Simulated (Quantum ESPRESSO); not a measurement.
Here is a Quantum ESPRESSO 7.5 calculation.

The input pw.in:

```
&CONTROL
  calculation = 'scf'
  prefix = 'pwscf'
  outdir = './tmp'
  pseudo_dir = './pseudo'
  tprnfor = .true.
  disk_io = 'nowf'
/
&SYSTEM
  ibrav = 0
  nat = 3
  ntyp = 2
  ecutwfc = 55
  ecutrho = 440
  nbnd = 26
  occupations = 'smearing'
  smearing = 'gaussian'
  degauss = 0.00367493
  nspin = 2
  starting_magnetization(1) = 0.4118
  starting_magnetization(2) = 0
  nosym = .true.
/
&ELECTRONS
  conv_thr = 1.2d-07
  electron_maxstep = 120
  mixing_beta = 0.3
  mixing_ndim = 12
  startingpot = 'file'
/
ATOMIC_SPECIES
Eu   151.9640 Eu.paw.z_17.atompaw.wentzcovitch.v1.2.upf
F     18.9984 f_pbe_v1.4.uspp.F.UPF
CELL_PARAMETERS angstrom
   3.5639467600    0.0000000000    0.0000000000
  -1.7819733800    3.0864684300    0.0000000000
   0.0000000000    0.0000000000    5.7493858200
ATOMIC_POSITIONS crystal
Eu     0.0000000000    0.0000000000    0.0000000000
F      0.3333333333    0.6666666667    0.2520000000
F      0.6666666667    0.3333333333    0.7480000000
K_POINTS automatic
4 4 2 0 0 0
HUBBARD {ortho-atomic}
U Eu-4f 4.0
```

File start.in:

```
&CONTROL
  calculation = 'scf'
  prefix = 'pwscf'
  outdir = './tmp'
  pseudo_dir = './pseudo'
  disk_io = 'nowf'
/
&SYSTEM
  ibrav = 0
  nat = 3
  ntyp = 2
  ecutwfc = 55
  ecutrho = 440
  nbnd = 26
  occupations = 'smearing'
  smearing = 'gaussian'
  degauss = 0.00367493
  nspin = 2
  starting_magnetization(1) = 0.4118
  starting_magnetization(2) = 0
  nosym = .true.
/
&ELECTRONS
  conv_thr = 1.2d-07
  electron_maxstep = 1
  mixing_beta = 0.3
  mixing_ndim = 12
  scf_must_converge = .false.
/
ATOMIC_SPECIES
Eu   151.9640 Eu.paw.z_17.atompaw.wentzcovitch.v1.2.upf
F     18.9984 f_pbe_v1.4.uspp.F.UPF
CELL_PARAMETERS angstrom
   3.5639467600    0.0000000000    0.0000000000
  -1.7819733800    3.0864684300    0.0000000000
   0.0000000000    0.0000000000    5.7493858200
ATOMIC_POSITIONS crystal
Eu     0.0000000000    0.0000000000    0.0000000000
F      0.3333333333    0.6666666667    0.2520000000
F      0.6666666667    0.3333333333    0.7480000000
K_POINTS automatic
4 4 2 0 0 0
HUBBARD {ortho-atomic}
U Eu-4f 4.0
```

Contents of occup.txt:

```
 1.0000  0.0000  0.0000  0.0000  0.0000  0.0000  0.0000
 0.0000  1.0000  0.0000  0.0000  0.0000  0.0000  0.0000
 0.0000  0.0000  1.0000  0.0000  0.0000  0.0000  0.0000
 0.0000  0.0000  0.0000  1.0000  0.0000  0.0000  0.0000
 0.0000  0.0000  0.0000  0.0000  1.0000  0.0000  0.0000
 0.0000  0.0000  0.0000  0.0000  0.0000  1.0000  0.0000
 0.0000  0.0000  0.0000  0.0000  0.0000  0.0000  1.0000
 0.0000  0.0000  0.0000  0.0000  0.0000  0.0000  0.0000
 0.0000  0.0000  0.0000  0.0000  0.0000  0.0000  0.0000
 0.0000  0.0000  0.0000  0.0000  0.0000  0.0000  0.0000
 0.0000  0.0000  0.0000  0.0000  0.0000  0.0000  0.0000
 0.0000  0.0000  0.0000  0.0000  0.0000  0.0000  0.0000
 0.0000  0.0000  0.0000  0.0000  0.0000  0.0000  0.0000
 0.0000  0.0000  0.0000  0.0000  0.0000  0.0000  0.0000
 0.0000  0.0000  0.0000  0.0000  0.0000  0.0000  0.0000
 0.0000  0.0000  0.0000  0.0000  0.0000  0.0000  0.0000
 0.0000  0.0000  0.0000  0.0000  0.0000  0.0000  0.0000
 0.0000  0.0000  0.0000  0.0000  0.0000  0.0000  0.0000
 0.0000  0.0000  0.0000  0.0000  0.0000  0.0000  0.0000
 0.0000  0.0000  0.0000  0.0000  0.0000  0.0000  0.0000
 0.0000  0.0000  0.0000  0.0000  0.0000  0.0000  0.0000
 0.0000  0.0000  0.0000  0.0000  0.0000  0.0000  0.0000
 0.0000  0.0000  0.0000  0.0000  0.0000  0.0000  0.0000
 0.0000  0.0000  0.0000  0.0000  0.0000  0.0000  0.0000
 0.0000  0.0000  0.0000  0.0000  0.0000  0.0000  0.0000
 0.0000  0.0000  0.0000  0.0000  0.0000  0.0000  0.0000
 0.0000  0.0000  0.0000  0.0000  0.0000  0.0000  0.0000
 0.0000  0.0000  0.0000  0.0000  0.0000  0.0000  0.0000
 0.0000  0.0000  0.0000  0.0000  0.0000  0.0000  0.0000
 0.0000  0.0000  0.0000  0.0000  0.0000  0.0000  0.0000
 0.0000  0.0000  0.0000  0.0000  0.0000  0.0000  0.0000
 0.0000  0.0000  0.0000  0.0000  0.0000  0.0000  0.0000
 0.0000  0.0000  0.0000  0.0000  0.0000  0.0000  0.0000
 0.0000  0.0000  0.0000  0.0000  0.0000  0.0000  0.0000
 0.0000  0.0000  0.0000  0.0000  0.0000  0.0000  0.0000
 0.0000  0.0000  0.0000  0.0000  0.0000  0.0000  0.0000
 0.0000  0.0000  0.0000  0.0000  0.0000  0.0000  0.0000
 0.0000  0.0000  0.0000  0.0000  0.0000  0.0000  0.0000
 0.0000  0.0000  0.0000  0.0000  0.0000  0.0000  0.0000
 0.0000  0.0000  0.0000  0.0000  0.0000  0.0000  0.0000
 0.0000  0.0000  0.0000  0.0000  0.0000  0.0000  0.0000
 0.0000  0.0000  0.0000  0.0000  0.0000  0.0000  0.0000
```

Potentials or basis: SSSP 1.3 efficiency PBE.

The run is started by

```console
$ OMP_NUM_THREADS=1 pw.x -in start.in > start.out
$ cp occup.txt tmp/pwscf.save/occup.txt
$ OMP_NUM_THREADS=1 pw.x -in pw.in > pw.out
```

(1) Estimate the net moment.

(2) Predict the largest force.

## Answers

(1) 7.00 μB per cell.

(2) 1.450 eV/Å.

Caveat: the k mesh is coarse (spacing up to 0.55 Å⁻¹), so the values aren't converged; a cell with one magnetic atom can't hold antiferromagnetic order, which such compounds often take; forces of over 1 eV/Å show positions far from the minimum, so gaps and moduli don't describe the material at rest.

Timing: the PBE+U single point behind this (3 atoms in its input) needed 2.3 min on one thread of Arm Neoverse V2. The host was shared with other jobs, which can slow a run.
